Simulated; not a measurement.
The calculation used DFT PBE, scalar-relativistic, plane waves, PAW. All cells share a 420 eV cutoff and Γ-centred k meshes spaced at most about 0.3 Å⁻¹ (about 0.25 or finer for metals, 2π included). No spin polarisation.

All energies are static (0 K, no zero-point motion).

Two relaxed structures of Tl2H:

1. Space group R3m (No. 160), trigonal, a = 3.573 Å, c = 19.579 Å. Tl on its first site has 3 H at 2.31 Å and 10 Tl at 3.57–3.59 Å; Tl on its second site has 3 H at 3.27 Å and 10 Tl at 3.57–3.59 Å; around H lie 3 Tl at 2.31 Å and 3 Tl at 3.27 Å.

2. Space group Fd-3m (No. 227), cubic, a = 10.382 Å. Around Tl lie 2 H at 2.25 Å and 6 Tl at 3.67 Å; H has 4 Tl at 2.25 Å.

Question: Which would you expect to be lower, and how large is the difference?

Answer: Cell 1 is lower, by 0.38 eV/atom. Cell 1 has space group R3m (No. 160), 24.0 Å³/atom and no gap on its mesh; cell 2 has the anti-beta-cristobalite type, space group Fd-3m (No. 227), 46.6 Å³/atom and no gap. Counting H atoms around Tl (those within 1.25 times the shortest such distance or 1.15 times the sum of covalent radii, 1.27 where that leaves under three; the shortest distance is added where it exceeds 1.18 times the sum of covalent radii; a slash parts the counts of unlike sites), cell 1 has Tl 3/3 from 3.3 Å and cell 2 has Tl 2. The denser one is the lower, and pressure would at first widen the difference. Even the lower one lies +0.30 eV/atom against the reference forms of the elements (uncorrected), so neither is stable at this level. Both come from invented guesses. The lowest form computed isn't among them: it has the anti-cadmium iodide type, space group P-3m1 (No. 164), 23.4 Å³/atom and lies 35 meV/atom below the best shown.

Spin–orbit coupling, which can matter for Tl, is left out. With hydrogen, zero-point motion can shift such differences by 10 meV/atom or more. Cells relaxed within their symmetry can be saddle points. Some structure types and database cells were kept out of the candidates from the start, so a known form may be missing.
